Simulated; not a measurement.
The calculation used DFT PBE, scalar-relativistic, plane waves, PAW. All cells share a 420 eV cutoff and Γ-centred k meshes spaced at most about 0.3 Å⁻¹ (about 0.25 or finer for metals, 2π included). No spin polarisation in the final relaxations.

All energies are static (0 K, no zero-point motion). All come from trial cells, and lower structures may exist.

Question: Order these relaxed structures of BeAs by energy, lowest first, with the energy over the lowest of them.
A.

```
CELL_PARAMETERS angstrom
3.22819 0.00000 0.00000
0.00000 3.22819 0.00000
0.00000 0.00000 7.57537
ATOMIC_POSITIONS crystal
Be 0.00000 0.00000 0.00000
Be 0.50000 0.50000 0.00000
As 0.00000 0.50000 0.22089
As 0.50000 0.00000 0.77911
```

B.

```
CELL_PARAMETERS angstrom
2.85213 0.00000 0.00000
0.00000 3.60954 0.00000
0.00000 0.00000 7.55655
ATOMIC_POSITIONS crystal
Be 0.00000 0.00000 0.97052
Be 0.50000 0.50000 0.02948
As 0.50000 0.00000 0.22233
As 0.00000 0.50000 0.77767
```

Answer: B (0 meV/atom), A (36 meV/atom). Forms: B Pmmn; A P4/nmm. Counting As atoms around Be (those within 1.25 times the shortest such distance or 1.15 times the sum of covalent radii): B has Be 4; A has Be 4.

No dispersion correction is applied, so the spacing and binding between layers, chains or molecules are poorly described (Pmmn, P4/nmm), and this can change margins and order among such cells. Cells relaxed within their symmetry can be saddle points. The Pmmn cell of BeAs came from shaking the P4/nmm one. Some structure types and database cells were kept out of the candidates from the start, so a known form may be missing.

Run times: of two of the runs behind this (PBE cell relaxation; inputs of 4 atoms), the shorter took 27 s of wall time and the longer 2.4 min, on one thread of Arm Neoverse V2. Launch command: `dft run input.yaml --threads 1 --pin off --max-ram 3072MiB --backend cpu --events-out ev --progress --plain --runs-dir out`. The hosts were shared with other jobs. The program was a development build.
